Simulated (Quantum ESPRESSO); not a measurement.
Runs of Quantum ESPRESSO 7.5 on PdS. It takes space group P-6m2 (No. 187, hexagonal). The conventional cell has a = 3.609 Å, b = 3.609 Å, c = 3.522 Å, α = 90.00°, β = 90.00°, γ = 120.00°. Pd (site symmetry -6m2) is surrounded by 6 S at 2.73 Å. Around S (site symmetry -6m2) lie 6 Pd at 2.73 Å. Measurements of this composition are mostly on another form, of space group No. 84.

```tsv
spin	U	fixed moment (μB)	magnetic state asked for	moments locked	iterations with occupations held	gap on the mesh (eV)	moment (μB)
collinear, zero start	Pd d U = 3 eV	0.0	nm_spin	total	12	-	0.00
off	Pd d U = 3 eV	-	nm	none	-	none	-
collinear, ferromagnetic start	Pd d U = 4 eV	-	free	none	-	none	0.07
collinear, ferromagnetic start	Pd d U = 1 eV	-	free	none	-	none	(a)
```

Alike in all rows: task single point; level PBE+U; potentials or basis GBRV 1.5 PBE; cell as given; k mesh 3 × 3 × 3; cutoff (eV) 612; smearing gaussian 0.05 eV; the mesh is coarse, so values aren't converged.

Problem. Fill in the values left out.

Solution. (a) 0.03.

Caveats: all runs use coarse meshes; the total moment is fixed, so each spin has its own Fermi level (some runs); U without spin polarisation on a metal has little footing (some runs).

A k mesh can miss the band edges, and the runs leave out spin-orbit coupling on Pd.

A gap of «none» marks a metal or a gap under the smearing width.

Run times: 4 timed runs behind this (PBE+U single point; inputs of 2 atoms) needed 15 to 76 s of wall time each, on one thread of Arm Neoverse V2. The hosts were shared with other jobs, which can slow a run.
